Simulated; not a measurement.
## Two states of YbBrO

```
Yb O Br
1.0
     4.07044    0.00000    0.00000
     0.00000    4.07044    0.00000
     0.00000    0.00000   15.32437
Yb O Br
4 4 4
Direct
  0.00000 0.50000 0.08000
  0.00000 0.50000 0.58000
  0.50000 0.00000 0.42000
  0.50000 0.00000 0.92000
  0.00000 0.00000 0.00000
  0.00000 0.00000 0.50000
  0.50000 0.50000 0.00000
  0.50000 0.50000 0.50000
  0.00000 0.50000 0.32000
  0.00000 0.50000 0.82000
  0.50000 0.00000 0.18000
  0.50000 0.00000 0.68000
```

Level: PBE, with U_eff = 3.78 eV on Yb f (all-electron-ortho-atomic projectors); 420 eV; 6×6×2 Γ-centred mesh; fermi-dirac occupations (width 0.032 eV); the program, fixed geometry.

State A: Yb1 up, Yb2 up, Yb3 up, Yb4 up (collinear spin). State B: Yb1 up, Yb2 down, Yb3 up, Yb4 down (collinear spin).

Question: Compare the two self-consistent states.

Answer: They are level within 1 meV an atom.

```tsv
state	free energy (meV/atom)	largest moment in a small sphere (μB)	net moment (μB/cell)	gap on mesh (eV)	pressure (GPa)	largest force (eV/Å)
A	0.0	0.79	3.99	metal	-9.3	1.80
B	0.7	0.80	0.00	0.06 (under the smearing)	-9.4	1.85
```

Origin: a known structure type with other elements, at an estimated volume, so it need not be a known compound. Caveats: another magnetic order, which this cell may not hold, can open a gap; atoms or cell far from equilibrium.

Of two timed runs behind this (inputs of 12 atoms), the shorter took 2 min of wall time and the longer 2.2 min, on 2 threads of Intel Xeon Platinum 8488C (Sapphire Rapids). Launch command: `dft run input.yaml --threads 2 --pin off --max-ram 5120MiB --backend cpu --events-out ev --progress --plain --runs-dir out`. The hosts were shared with other jobs. The program was a development build.
